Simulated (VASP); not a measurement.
A run of VASP 6.6.1 is set up as follows.

Contents of INCAR:

```
SYSTEM = Pd
  PREC = Accurate
  ENCUT = 520
  EDIFF = 1E-6
  ISMEAR = 1
  SIGMA = 0.1
  LREAL = .False.
  LASPH = .True.
  NELM = 100
  ALGO = Normal
  ISIF = 2
  LWAVE = .False.
  LCHARG = .False.
  GGA = PE
  KPAR = 4
```

The input KPOINTS:

```
Automatic mesh
0
Gamma
  19 19 2
  0 0 0
```

The input POSCAR:

```
Pd                                      
1.0
    2.7849541900      0.0000000000      0.0000000000
   -1.3924771500      2.4118411400      0.0000000000
    0.0000000000      0.0000000000     38.7443722849
  Pd            
    17
Direct
     1.0000000000000000    0.0000000000000000    0.0002824861050399
     0.3333330000000032    0.6666669999999968    0.0593173574599245
     0.6666669999999968    0.3333330000000032    0.1179534359028768
     0.0000000000000000    0.0000000000000000    0.1766239880950024
     0.3333330000000032    0.6666669999999968    0.2353627363793367
     0.6666669999999968    0.3333330000000032    0.2941205506839796
     0.0000000000000000    0.0000000000000000    0.3529249464098711
     0.3333330000000032    0.6666669999999968    0.4117561740899761
     0.6666669999999968    0.3333330000000032    0.4705882100000025
     0.0000000000000000    0.0000000000000000    0.5294202459100219
     0.3333330000000032    0.6666669999999968    0.5882514735901270
     0.6666669999999968    0.3333330000000032    0.6470558693160253
     0.0000000000000000    1.0000000000000000    0.7058137136206638
     0.3333330000000032    0.6666669999999968    0.7645524619049981
     0.6666669999999968    0.3333330000000032    0.8232230040971231
     1.0000000000000000    1.0000000000000000    0.8818590925400758
     0.3333330000000032    0.6666669999999968    0.9408939638949604
```

Potentials or basis: VASP PAW PBE potentials, release 64 (Pd).

The run is started by

```console
$ cat potpaw_PBE.64/Pd/POTCAR > POTCAR
$ mpirun -np 4 vasp_std > vasp.out
```

Problem. Estimate the band gap on the k mesh.

Solution. None (metal or under the smearing width).

Problem. Estimate the largest force.

Solution. 0.009 eV/Å.

Problem. Estimate the pressure.

Solution. -0.1 GPa.

Forces in eV/Å, atoms in the order of the input:
```
Pd   0.000  0.000 -0.002
Pd   0.000  0.000  0.001
Pd   0.000  0.000 -0.002
Pd   0.000  0.000  0.002
Pd   0.000  0.000  0.002
Pd   0.000  0.000  0.009
Pd   0.000  0.000  0.005
Pd   0.000  0.000 -0.001
Pd   0.000  0.000  0.000
Pd   0.000  0.000  0.001
Pd   0.000  0.000 -0.005
Pd   0.000  0.000 -0.009
Pd   0.000  0.000 -0.002
Pd   0.000  0.000 -0.002
Pd   0.000  0.000  0.002
Pd   0.000  0.000 -0.001
Pd   0.000  0.000  0.002
```

The PBE single point behind this (17 atoms in its input) needed 33 min of wall time on 4 MPI ranks of AMD EPYC 9R14 (Zen 4). The host was shared with other jobs, which can slow a run.
